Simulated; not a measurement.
A relaxed cell of MgZn₃Se₃S is given with its symmetry left out. The cell was found from a proposed guess, not taken from experiment.

Method: DFT PBE, scalar-relativistic, plane waves, PAW. Cutoff 420 eV, Γ-centred mesh, Gaussian smearing, no spin polarisation.

```cif
data_structure
_symmetry_space_group_name_H-M 'P 1'
_symmetry_Int_Tables_number 1
_cell_length_a 5.7259
_cell_length_b 5.7259
_cell_length_c 5.7259
_cell_angle_alpha 89.823
_cell_angle_beta 89.823
_cell_angle_gamma 89.823
_cell_volume 187.73
loop_
_atom_site_label
_atom_site_type_symbol
_atom_site_fract_x
_atom_site_fract_y
_atom_site_fract_z
_atom_site_occupancy
Mg1 Mg 0.99089 0.99089 0.99089 1
Zn1 Zn 0.99460 0.50620 0.50620 1
Zn2 Zn 0.50620 0.50620 0.99460 1
Zn3 Zn 0.50620 0.99460 0.50620 1
Se1 Se 0.74637 0.25636 0.25636 1
Se2 Se 0.25636 0.25636 0.74637 1
Se3 Se 0.25636 0.74637 0.25636 1
S1 S 0.74303 0.74303 0.74303 1
```

The zero of energy is the elements' standard structures at the same level; no fitted shifts are applied.

Problem. Find its symmetry and describe it.

Solution. R3m (No. 160). Conventional cell: a = 8.085 Å, c = 9.948 Å. Mg is surrounded by 1 S at 2.47 Å and 3 Se at 2.56 Å; around Zn lie 1 S at 2.40 Å and 3 Se at 2.48 Å; Se is surrounded by 3 Zn at 2.48 Å and 1 Mg at 2.56 Å; S is surrounded by 3 Zn at 2.40 Å and 1 Mg at 2.47 Å.

Problem. What is its formation energy per atom?

Solution. −0.864 eV/atom.

Problem. Is it a metal?

Solution. No, the gap on the 6×6×6 mesh is 1.56 eV.

The last run used a 6×6×6 mesh for its 8-atom cell and Gaussian smearing of 0.02 eV. Kohn–Sham gaps at this level usually fall short of measured ones. The reference forms of S and Se are held partly by dispersion forces, which this level lacks. A structure relaxed within its symmetry needn't be a true minimum. Another cell of the same search, in P3m1, lies 21 meV/atom lower, so this cell isn't the stable form at this level.

Timing: 3 of the runs behind this (PBE cell relaxation; inputs of 8 atoms) took 17 s to 2.6 min of wall time each, on one thread of Intel Xeon at 2.7 GHz. Launch command: `dft run input.yaml --threads 1 --pin off --max-ram 2560MiB --backend cpu --events-out ev --progress --plain --runs-dir out`. The hosts were shared with other jobs. The program was a development build.
